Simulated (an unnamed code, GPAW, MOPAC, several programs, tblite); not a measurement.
**What each method gives for CaClI (Janus 2H monolayer)**

CaClI as a Janus 2H monolayer, relaxed with r2SCAN in the unnamed code, was computed with several methods. In-plane lattice: a = 4.145 Å, b = 4.145 Å, γ = 120.0°; thickness between the outer nuclei 3.54 Å. Ca is surrounded by 3 Cl at 2.82 Å and 3 I at 3.14 Å; Cl is surrounded by 3 Ca at 2.82 Å; I is surrounded by 3 Ca at 3.14 Å. No spin polarisation. The prototype was imposed, so other structures may be more stable.

```cif
data_structure
_symmetry_space_group_name_H-M 'P 1'
_symmetry_Int_Tables_number 1
_cell_length_a 4.1453
_cell_length_b 4.1453
_cell_length_c 31.2118
_cell_angle_alpha 90.000
_cell_angle_beta 90.000
_cell_angle_gamma 120.000
_cell_volume 464.46
loop_
_atom_site_label
_atom_site_type_symbol
_atom_site_fract_x
_atom_site_fract_y
_atom_site_fract_z
_atom_site_occupancy
Ca1 Ca 0.33333 0.66667 0.29411 1
Cl1 Cl 0.66667 0.33333 0.34216 1
I1 I 0.66667 0.33333 0.22878 1
```
Two periodic directions, a and b.

Gaps and times are for a single point on this cell. Times are rough, from shared hosts (Arm Neoverse V1), and each method has its own mesh and cell size. PM6 (MOPAC), PM7 (MOPAC), GFN1-xTB (tblite), GFN2-xTB (tblite) treat a cluster of cells at its zone centre, which samples few k points: where these miss a band edge, the gap comes out too large for that reason alone. Gaps from k meshes are read at a limited set of points (mesh, symmetry points, PBE's band edges), so each method's own least gap may be somewhat smaller. xTB and the PM methods were fitted mostly to molecules, and can miss a solid's gap by electronvolts. Minimal bases can be far off for gaps. d marks a direct gap, i an indirect one (no mark: not told apart).

```
                              method              kind  gap (eV)  atoms computed  processor time
                         PM7 (MOPAC)    semi-empirical      7.17              27               -
                   GFN1-xTB (tblite)     tight binding      3.44              27               -
                         PM6 (MOPAC)    semi-empirical      6.40              27               -
                   GFN2-xTB (tblite)     tight binding      4.27              27               -
light PBE (260 eV and a coarse mesh)  light plane-wave    3.08 i               3           5.7 s
              PBE/single zeta (GPAW)       small basis    3.21 i               3               -
                                 PBE         semilocal    3.06 i               3            26 s
                              r2SCAN         semilocal    3.42 i               3            69 s
```

Against r2SCAN (3.42 eV) and with closed or daggered gaps left aside, the nearest gap at the points sampled is that of GFN1-xTB (tblite) (+0.02 eV) and the farthest that of PM7 (MOPAC) (+3.75 eV). r2SCAN is only a yardstick of convenience: semilocal gaps usually lie below measured ones, which GLLB-SC and hybrids aim to mend.

Runs without a result: GLLB-SC (GPAW) (single point).

No spin-orbit coupling is included; it can move band edges with weight on the heavy atoms by tenths of an eV.
